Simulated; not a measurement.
input.yaml

```yaml
crystal:
  lattice:
    - [-2.4655682571, 2.4655682571, 1.3462002684]
    - [2.4655682571, -2.4655682571, 1.3462002684]
    - [2.4655682571, 2.4655682571, -1.3462002684]
  atoms:
    - { symbol: Mo, position: [0.0, 0.0, 0.0] }
    - { symbol: Mo, position: [0.75, 0.25, 0.5] }
hamiltonian:
  xc: rpbe
  pseudopotentials:
    kind: paw
    paw:
      Mo: "pseudopotentials/Mo.paw"
basis:
  ecutwfc: 420
  fft_grid_basis: typed
kpoints:
  mp_grid: { grid: [13, 13, 9], shift: [0, 0, 0] }
magnetization:
  spin_polarized: false
scf:
  occupations: { method: fermi_dirac, width: 0.1 }
relax:
  max_steps: 60
  f_tol: 0.01
  cell: {}
```

and its output:

```
Warning: crystal.symmetry: narrowed to the stabiliser of the k-point mesh — unitary ops 16 → 4; excluded 12 operations that carry a point of the 13×13×9 mesh (shift [0, 0, 0]) off the mesh (the run samples exactly the mesh kpoints.mp_grid names, as under crystal.symmetry.detect: false, and its converged state has the mesh's symmetry, not the crystal's; ε∞, the Born charges and the force constants of a linear response (`dielectric:` by the response, `phonons.method: dfpt`) are averaged over those of the crystal's operations that the state keeps within a tolerance, where `mesh_tensors`, `unaveraged_element` or `gamma_mean_max_change_ev_ang2` stands beside them; a row that `dielectric.field_direction` solves alone is averaged likewise, with nothing beside; a Γ-centred mesh of equal divisions is mapped onto itself by every operation and keeps the whole group, as does a half-shifted one under kpoints.further_shifts: images)
Engine: dft, x86_64-unknown-linux-gnu
Pseudopotentials: kind: paw
Pseudopotential: Mo, paw, valence charge 14, recommended cutoff 420 eV (normal) 
Functional definition: RPBE
  parameter kappa = 0.804
  parameter beta = 0.06672455060314922
  exchange = rpbe_x(kappa = kappa, mu = beta*pi^2/3)
  correlation = pbe_c(beta = beta)
Crystal: 2 atoms, lattice volume = 32.734 Å³
Basis set: ecut = 420 eV, 633 PW (Γ), exchange–correlation on 50×50×50 points (8 copies of the dense FFT grid, shifted against one another)
Bands: 18, of which v1, the nominal top of the filled ones, is band 14 counted from 1 (13 counted from 0)
Symmetry: 4 space group operations
k-points: 413 of 1521
Non-local potential: Mo, projectors of the file, l = 0: 3, l = 1: 2, l = 2: 2, l = 3: 1
PAW form: soft (Blöchl's): semilocal exchange-correlation on the pseudo side does not see the compensation charge
PAW frozen core: Mo, regenerated for the run's functional, and the local potential with it (the file was generated under x = pbe(κ = 0.804, μ = 0.2195149727645171), c = pbe(β = 0.06672455060314922))
PAW one-centre angular grid: Mo, 590 points (default); XC on 64 Gauss nodes
Initial density: superposition of atomic densities (neutral atoms: chi_scale 0, normalization atom), corrected by the library's trained network
Initial wavefunctions: pseudopotential atomic-orbital guess
Functional: x = rpbe, c = pbe(β = 0.06672455060314922)
SCF iter   1: F=—  HF=-9924.367900 eV  |F-HF|=—  |Δ(HF+E_count)|=         —  Δρ=5.28e-3  dr2=4.49e-3  ethr=1.77e-3  ⟨swp⟩=5.1  Hψ=34099  notcnv=0
SCF iter   2: F=—  HF=-9924.366865 eV  |F-HF|=—  |Δ(HF+E_count)|=   1.04e-3  Δρ=2.88e-3  dr2=1.38e-3  ethr=1.60e-5  ⟨swp⟩=1.2  Hψ=10964  notcnv=0
SCF iter   3: F=—  HF=-9924.366643 eV  |F-HF|=—  |Δ(HF+E_count)|=   2.22e-4  Δρ=2.42e-4  dr2=1.09e-5  ethr=4.92e-6  ⟨swp⟩=2.8  Hψ=13228  notcnv=0
SCF iter   4: F=—  HF=-9924.366643 eV  |F-HF|=—  |Δ(HF+E_count)|=   7.05e-9  Δρ=8.52e-5  dr2=2.27e-6  ethr=3.89e-8  ⟨swp⟩=2.0  Hψ=13427  notcnv=0
iter 5 did not close the SCF: its close was put off for the readings that it lacked (scf_convergence_deferred on its scf_iter line)
SCF iter   5: F=-9924.366642 eV  HF=-9924.366642 eV  |F-HF|=2.37e-9  |Δ(HF+E_count)|=   6.71e-7  Δρ=1.22e-5  dr2=2.11e-8  ethr=8.10e-9  ⟨swp⟩=2.8  Hψ=14139  notcnv=0
SCF iter   6: F=-9924.366642 eV  HF=-9924.366642 eV  |F-HF|=2.40e-9  |Δ(HF+E_count)|=   4.80e-9  Δρ=2.52e-6  dr2=3.04e-9  ethr=7.55e-11  ⟨swp⟩=2.0  Hψ=27175  notcnv=0
SCF 1 converged in 6 iterations: F = -9924.366642 eV  dr2 = 3.04e-9
...
SCF iter   7: F=-9925.626635 eV  HF=-9925.626635 eV  |F-HF|=3.64e-12  |Δ(HF+E_count)|=  3.64e-12  Δρ=4.63e-9  dr2=2.86e-15  ethr=1.00e-12  ⟨swp⟩=1.0  Hψ=7434  notcnv=0
SCF iter   8: F=-9925.626635 eV  HF=-9925.626635 eV  |F-HF|=7.28e-12  |Δ(HF+E_count)|=  7.28e-12  Δρ=8.41e-10  dr2=7.81e-17  ethr=1.00e-12  ⟨swp⟩=2.0  Hψ=21503  notcnv=0
SCF 19 converged in 8 iterations: F = -9925.626635 eV  dr2 = 7.81e-17
relax step  19: F+E_penalty+E_count = -9925.62663499 eV  Δ(F+E_penalty+E_count) = -7.153e-5 eV  max|allowed force component| = 2.218e-4 eV/Å  Δτ_max = 0.0000 Å  P = +0.002 GPa  Ω = 32.605 Å³  stress off target by 5.04e-3 GPa  SCF on the basis re-selected at this cell (its energy is not comparable with the rows above)  (8 SCF iters)
basis re-selected at this cell: Δ(F+E_penalty+E_count) = -7.153e-5 eV, ΔP = -0.002 GPa vs the last step (what re-selecting the basis moved, of the pressure what is left beyond the Pulay correction that the steps carried, after the strain that the cell walked since its last selection, with what the two solves' SCF thresholds leave and, on support functions, any second-order correction that the steps lacked; it is no measure of the basis error at this ecutwfc). This SCF's stress stands 5.04e-3 GPa from its target on what of the cell is left free (relax.cell.stress_tol is 5.00e-2 GPa) and its largest allowed force component is 2.22e-4 eV/Å (relax.f_tol is 1.00e-2 eV/Å): within both
SCF converged after 8 iterations
Free energy (F): -9925.626635 eV
Harris-Foulkes:  -9925.626635 eV  (|F-HF|=7.28e-12)
Internal energy: -9925.575056 eV  (E = F + TS)
E sigma→0 (E₀):  -9925.600846 eV
Entropy (-TS):   -0.051579 eV (-25.789 meV/atom)
Fermi energy:    19.965003 eV
--- Per-component energies (eV) ---
  E_band       = -133.732492
  E_kinetic    = 880.414676
  E_local      = -1643.364072  (includes V_loc(G=0)·N_el)
  E_nonlocal   = 284.080391
  E_hartree    = 544.263255
  E_xc         = -366.682621
  E_vxc        = -457.024681  (∫ρ·V_xc dr)
  E_paw        = -6416.134056  (= ΣΔE_a)
  E_vpaw       = -286.365412  (= ΣTr[D̂ρ^β])
  E_aug_tail   = 0.000097  (compensation charges beyond the density's cutoff)
  E_ewald      = -3207.970560
  E_core_change = -0.182165  (= ΣΔE_core)
  E_smearing   = -0.051579  (= −TS)
  E_closure    = 0.000000  (closes the sum)
  Σ components = -9925.626635   (vs F -9925.626635, Δ=0.00e0)
--- Forces (eV/Å), atoms counted from 1 ---
  atom   1  Mo     0.00022181    -0.00022181    -0.00000000
  atom   2  Mo    -0.00022181     0.00022181     0.00000000
  max |Σ_I F_I| component: 0.00e0 eV/Å
--- Stress (GPa, compression-positive) ---
        0.002701      -0.002265       0.003510
       -0.002265       0.002701       0.003510
        0.003510       0.003510      -0.000534
  P = ⅓ Tr σ = 0.0016 GPa (0.016 kbar)
--- Band table (eV; the first three rows and the last of 413) ---
  k-point 0: bands = ["-41.0734", "-40.8094", "-15.7133", "-14.8905", "-14.5250", "-14.3682", "-14.3611", "-14.2964", "13.1331", "15.1931", "17.6337", "17.8432", "18.8570", "20.4373", "20.8505", "20.8843", "21.8579", "22.1154"]
  k-point 1: bands = ["-41.0656", "-40.8176", "-15.6731", "-14.8819", "-14.5430", "-14.3612", "-14.3591", "-14.3420", "13.2656", "15.2296", "17.6345", "17.8193", "18.9296", "20.2138", "20.9045", "21.0016", "21.4800", "22.0095"]
  k-point 2: bands = ["-41.0432", "-40.8410", "-15.5565", "-14.8566", "-14.5874", "-14.4722", "-14.3537", "-14.3482", "13.6437", "15.3139", "17.6572", "17.7725", "19.1466", "19.7389", "20.5517", "21.0647", "21.1857", "21.6803"]
  k-point 412: bands = ["-40.8817", "-40.8761", "-15.6250", "-15.6110", "-14.5967", "-14.5698", "-14.4425", "-14.4389", "15.2092", "15.2638", "16.7419", "16.7477", "20.8796", "20.9756", "21.7760", "21.8067", "23.2306", "23.2919"]
--- Relaxed structure (17 steps of the walk, 15 accepted, 2 SCFs on fresh bases) ---
  F+E_penalty+E_count = -9925.62663499 eV   max|allowed force component| = 2.218e-4 eV/Å   (the final SCF, on the basis selected at the relaxed cell)
  cell:  # Å, volume = 32.6053 Å³
    - [-1.9273826822639404, 1.9271683507734176, 1.333026282296226]
    - [1.9271683507734176, -1.9273826822639404, 1.333026282296226]
    - [3.1729257725472855, 3.1729257725472855, -1.3334188308136599]
  atoms:
    - { symbol: Mo, position: [-3.861911125813287e-5, 3.8619111258132824e-5, -4.0657581719715473e-20] }
    - { symbol: Mo, position: [0.7500386191112582, 0.24996138088874187, 0.5000000000000001] }
```

Time and hardware: the RPBE relaxation behind this (2 atoms in its input) needed 99 s (wall time) on 2 threads (processor not recorded). The program was a development build.
